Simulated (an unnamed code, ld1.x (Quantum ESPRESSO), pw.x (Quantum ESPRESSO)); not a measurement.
# chromium (Cr): does the PAW potential hold in the solid?

* Element: chromium (Cr)
* Generator: ld1.x (Quantum ESPRESSO) 7.5
* Type: PAW
* Functional: PBEsol
* Relativity: scalar-relativistic
* Frozen core: [Ar]
* Valence charge: 6
* Reference configuration: 3d5 4s1 4p0
* Partial waves: 4s (bound): rcut 2.25, rcutus 2.75 bohr; 4s channel at 3.3 Ry: rcut 2.25, rcutus 2.75 bohr; 4p (bound, empty): rcut 2.80, rcutus 3.65 bohr; 4p channel at 1.05 Ry: rcut 2.80, rcutus 3.65 bohr; 3d (bound): rcut 1.05, rcutus 1.15 bohr; 3d channel at 1.25 Ry: rcut 1.05, rcutus 1.15 bohr
* Local potential: all-electron potential smoothed inside 2.00 bohr (lloc = -1)
* Core correction: a·sin(br)/r model core inside 0.90 bohr
* Augmentation charge: BESSEL, radius 0.85 bohr

Atomic tests: cutoffs needed: 80 Ry and 140 Ry (the cutoffs (Ry, on a coarse ladder) from which the occupation-weighted sum of valence levels, in a spherical-Bessel basis at the reference potential, stays within 10 and 1 mRy of its value at 400 Ry); ghost test: no extra level below or beside the all-electron valence levels (s, p, d, f tested) (spherical-Bessel basis up to 400 Ry, 20 bohr box); configuration tests: 1 of 7 tests not solved or not reliable.

Crystal test: fcc Cr in pw.x 7.5, no spin, 16³ k-points, Fermi–Dirac smearing 0.01 Ry, cutoffs 170/900 Ry. The reference is all-electron LAPW (unnamed code) with the same functional, mesh and smearing; V0 and B0 come from Birch–Murnaghan fits to the pressures at five volumes. Errors are pseudo minus all-electron; Δ is the rms difference of the E(V) curves that follow from these fits, minima aligned, over ±6 % about the mean V0. Mesh and smearing are coarse, so the numbers serve the comparison and aren't converged zero-temperature values; the lattice is a test structure that the element need not adopt. Spin polarisation and strong correlation are left out, which matters for this element.

```json
{"V (Å³/atom)": "10.944", "P all-electron (GPa)": "13.84", "P pseudo (GPa)": "10.70"}
{"V (Å³/atom)": "11.232", "P all-electron (GPa)": "6.14", "P pseudo (GPa)": "2.15"}
{"V (Å³/atom)": "11.520", "P all-electron (GPa)": "-0.63", "P pseudo (GPa)": "-5.16"}
{"V (Å³/atom)": "11.808", "P all-electron (GPa)": "-6.59", "P pseudo (GPa)": "-11.55"}
{"V (Å³/atom)": "12.096", "P all-electron (GPa)": "-11.83", "P pseudo (GPa)": "-17.11"}
```

All-electron: a0 = 3.582 Å (V0 = 11.49 Å³/atom), B0 = 256.5 GPa.

Pseudopotential: mean pressure error (GPa): -4.38; a0 (Å): 3.564; a0 error (%): -0.52; B0 error (%): +16.3; Δ (meV/atom): 10.6. The largest radius (3.65 bohr) exceeds half the bond length (2.40 bohr), so the spheres overlap, which is one possible source of error among others. This is a poor potential for the solid. Atomic configuration tests: 1 of 7 tests not solved or not reliable.

At the middle volume, how do free energy and pressure move when the wave cutoff is lowered (ecutrho held at 900 Ry)?

```json
{"cutoff (Ry)": "76", "shift of F (meV/atom)": "+72.3", "shift of P (GPa)": "-8.47"}
{"cutoff (Ry)": "102", "shift of F (meV/atom)": "+20.2", "shift of P (GPa)": "-0.60"}
{"cutoff (Ry)": "136", "shift of F (meV/atom)": "+1.1", "shift of P (GPa)": "-0.15"}
```

The run at the middle volume (145 k-points, 12 iterations) took about 62 s on one core of a shared host (Neoverse-V2, 96 threads, 742 GiB, load 37).
